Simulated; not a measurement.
Level of theory: DFT PBE, scalar-relativistic, plane waves, PAW. Cutoff 420 eV, Γ-centred meshes of about 0.25 Å⁻¹ or finer for metals and 0.3 Å⁻¹ for insulators (2π included), Gaussian smearing. No spin polarisation.

These are static total energies at zero pressure.

Two forms of KMgF₃ were relaxed alike.

1.

```cif
data_structure
_symmetry_space_group_name_H-M 'P2/m'
_symmetry_Int_Tables_number 10
_cell_length_a 3.1089
_cell_length_b 3.9238
_cell_length_c 5.6874
_cell_angle_alpha 90.000
_cell_angle_beta 96.213
_cell_angle_gamma 90.000
_cell_volume 68.97
loop_
_atom_site_label
_atom_site_type_symbol
_atom_site_symmetry_multiplicity
_atom_site_Wyckoff_symbol
_atom_site_fract_x
_atom_site_fract_y
_atom_site_fract_z
_atom_site_occupancy
K1 K 1 b 0.00000 0.50000 0.00000 1
Mg1 Mg 1 c 0.00000 0.00000 0.50000 1
F1 F 2 m 0.45495 0.00000 0.25847 1
F2 F 1 f 0.00000 0.50000 0.50000 1
```

2.

```cif
data_structure
_symmetry_space_group_name_H-M 'R-3m:H'
_symmetry_Int_Tables_number 166
_cell_length_a 5.8676
_cell_length_b 5.8676
_cell_length_c 22.1897
_cell_angle_alpha 90.000
_cell_angle_beta 90.000
_cell_angle_gamma 120.000
_cell_volume 661.61
loop_
_atom_site_label
_atom_site_type_symbol
_atom_site_symmetry_multiplicity
_atom_site_Wyckoff_symbol
_atom_site_fract_x
_atom_site_fract_y
_atom_site_fract_z
_atom_site_occupancy
K1 K 3 a 0.00000 0.00000 0.00000 1
K2 K 6 c 0.33333 0.66667 0.87712 1
Mg1 Mg 3 b 0.66667 0.33333 0.83333 1
Mg2 Mg 6 c 0.66667 0.33333 0.95432 1
F1 F 18 h 0.81610 0.63220 0.89145 1
F2 F 9 e 0.50000 0.00000 0.00000 1
```

Task: Which is lower in energy, and by how much?

Result: Cell 2 is lower, by 45 meV/atom. Cell 1 has space group P2/m (No. 10), 13.8 Å³/atom and a gap of 6.37 eV on its mesh; cell 2 has space group R-3m (No. 166), 14.7 Å³/atom and a gap of 6.47 eV. Counting F atoms around K and Mg (those within 1.25 times the shortest such distance or 1.15 times the sum of covalent radii, 1.27 where that leaves under three), cell 1 has K 10, Mg 6 and cell 2 has K 12, Mg 6. The lower one is the more open, so pressure narrows the difference. In cell 1, K has 6 F at 2.75–2.84 Å, 4 F at 3.07 Å, 2 K at 3.11 Å and 4 Mg at 3.45 Å; around Mg lie 6 F at 1.96–2.08 Å, 2 Mg at 3.11 Å and 4 K at 3.45 Å; F on a site of symmetry m is surrounded by 2 Mg at 2.06–2.08 Å, 8 F at 2.73–3.11 Å, 2 K at 2.75 Å and 2 K at 3.07 Å; 1 more site not described. In cell 2, K on a site of symmetry -3m is surrounded by 12 F at 2.93–3.05 Å and 6 Mg at 3.54 Å; Mg on a site of symmetry -3m has 6 F at 1.99 Å, 2 Mg at 2.68 Å and 6 K at 3.52 Å; F on a site of symmetry m has 2 Mg at 1.99–2.06 Å, 2 F at 2.63 Å, 4 F at 2.90–2.99 Å and 4 K at 2.93–3.05 Å; 3 more sites not described. Both come from trial cells of a structure search, whose lowest cell (cubic perovskite type, Pm-3m, 13.3 Å³/atom) lies 52 meV/atom below the lower of the two. The part of the Crystallography Open Database at hand lists KMgF3 in space group No. 221, which no cell shown has.

Kohn–Sham gaps at this level usually fall short of measured ones. Cells relaxed within their symmetry can be saddle points. Some candidate types were left out of the draw beforehand, so a known form may be missing.

Run times: 3 of the runs behind this (PBE cell relaxation; inputs of 5 to 15 atoms) took 13 s to 5.1 min of wall time each, on one thread of Arm Neoverse N1. Launch command: `dft run input.yaml --threads 1 --pin off --max-ram 2560MiB --backend cpu --events-out ev --progress --plain --runs-dir out`. The hosts were shared with other jobs. The program was a development build.
